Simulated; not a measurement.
Cu Kα1 powder pattern (kinematic, no thermal factors).
```
2θ (°)  relative intensity
 13.65                  17
 20.54                   6
 24.52                  18
 26.40                   2
 29.84                   5
 34.41                   1
 34.58                  50
 34.59                 100
 35.30                   1
 37.35                   6
 39.78                   5
 40.57                   4
 45.74                   4
 49.72                  66
 49.73                  33
 51.82                   2
 54.35                   2
 56.20                   4
 59.06                   1
 59.08                   2
 61.51                   2
 61.98                  33
 65.49                   2
 69.86                   2
 72.94                   5
 72.97                  10
 83.30                  14
 83.33                  14
 83.34                  14
 84.97                   1
```

The pattern is computed from a structure relaxed with DFT PBE, scalar-relativistic, plane waves, PAW. No spin polarisation. Its elements are Mg, S, Zn.

Question: Give the structure.

Answer: Mg3Zn2S5.
Space group I4/mmm (No. 139). a = 3.664 Å, b = 3.664 Å, c = 25.919 Å, α = 90.00°, β = 90.00°, γ = 90.00°
| atom | site | symmetry | x | y | z |
| --- | --- | --- | --- | --- | --- |
| Mg | 4e | 4mm | 0.0000 | 0.0000 | 0.1991 |
| Mg | 2a | 4/mmm | 0.0000 | 0.0000 | 0.0000 |
| Zn | 4e | 4mm | 0.5000 | 0.5000 | 0.0995 |
| S | 4e | 4mm | 0.5000 | 0.5000 | 0.1988 |
| S | 4e | 4mm | 0.5000 | 0.5000 | 0.4004 |
| S | 2b | 4/mmm | 0.5000 | 0.5000 | 0.0000 |

A pattern alone doesn't exclude other cells with like lines; this is the one computed.

It was reached by relaxing an invented guess, and it needn't be the stable form of this composition.

Wall time of the runs with 10 atoms in the input, where recorded: PBE cell relaxation, 2.3 min; PBE single point, 2.9 min. They ran on 4 threads of Intel Xeon at 2.5 GHz (Skylake/Cascade Lake). Launch command: `dft run input.yaml --threads 4 --pin off --max-ram 8192MiB --backend cpu --events-out ev --progress --plain --runs-dir out`. This isn't a like-for-like benchmark. The hosts were shared, and the program was a development build.
